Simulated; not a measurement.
Ribbons are cut from the relaxed GeSe monolayer (P3m1, bond 2.56 Å, gap on the mesh 2.31 eV); N counts dimer lines (armchair) or zigzag chains, and the edge energy is per length, the mean of both edges over the sheet. Caps count from half an H2 molecule.

All numbers below come from an electronic-structure code, DFT PBE, scalar-relativistic, plane waves, PAW.

Cutoff 420 eV, Gaussian smearing of 0.05 eV, energies at zero smearing, symmetry of each start kept, collinear spin where a moment is listed.

```tsv
start	atoms	k mesh	edge energy (eV/Å)	period (Å)	gap on the mesh (eV)	size of the moment (μB per cell)
zigzag, N = 4 with H caps, edge spins started parallel	10	1×1×15	0.142	3.749	1.43	0.00
zigzag, N = 4 with H caps	10	1×1×15	0.142	3.747	1.43	-
```

A dash: not computed, or not clear enough to read.

The gap is read on a mesh, which can miss the band edges, so it can be too wide.

Edges run without spin may have a lower magnetic state.

Time and hardware: 3 timed runs behind this (PBE cell relaxation; inputs of 2 to 10 atoms) took 9.9 s to 21 min of wall time each, on 4 threads of various Intel Xeon processors. The hosts were shared with other jobs. The program was a development build.
